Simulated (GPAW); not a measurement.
The system is CeN.

```xyz
2
Lattice="0.0000 2.5055 2.5055 2.5055 0.0000 2.5055 2.5055 2.5055 0.0000" Properties=species:S:1:pos:R:3 pbc="T T T"
Ce    2.5055    2.5055    2.5055
N     0.0000    0.0000    0.0000
```

The cell was built by a generator and isn't the measured one.

- Program: GPAW 26.7.0
- Task: relaxation of cell and atoms
- Functional: LDA
- Potentials or basis: the program's PAW data sets (release 1.2.1) made for this functional
- Cutoff: 800 eV
- Basis: pw
- k mesh: 7 × 7 × 7
- Occupations: fermi-dirac, width 0.05 eV
- Spin: collinear spin, ferromagnetic start
- Starting moments: [1.0, 0.0] μB
- Hubbard terms: Ce f U = 3 eV

At the start: pressure -5.3 GPa; volume 15.73 Å³/atom.

Question: Where does the relaxation end?

Answer: Over 4 steps the energy falls by 8.0 meV/atom and the volume is 15.17 Å³/atom (-3.5 %); space group Fm-3m (No. 225, to 0.05 Å); moment 0.00 μB per cell.

Step by step:
```csv
step,energy change (eV),largest force (eV/Å),pressure (GPa),volume (Å³)
1,0.0000,0.0000,-5.34,31.46
2,-0.0091,0.0000,-4.04,31.11
3,-0.0143,0.0000,1.40,30.09
4,-0.0159,0.0000,-0.20,30.34
```

Final structure:
```yaml
crystal:
  lattice:
    - [0.00000, 2.47554, 2.47554]
    - [2.47554, 0.00000, 2.47554]
    - [2.47554, 2.47554, 0.00000]
  atoms:
    - { symbol: Ce, position: [0.50000, 0.50000, 0.50000] }
    - { symbol: N, position: [0.00000, 0.00000, 0.00000] }
```

Caveat: one-centre terms of the f shell are cut off; the magnetic or orbital state may not be the lowest; each step starts from the last one's moments, so a moment once lost doesn't come back; the real-space grid changes only in steps as the cell moves.

Cost: the LDA+U cell relaxation behind this (2 atoms in its input) needed 2.7 min of wall time on one thread of Arm Neoverse V2. The host was shared with other jobs, which can slow a run.
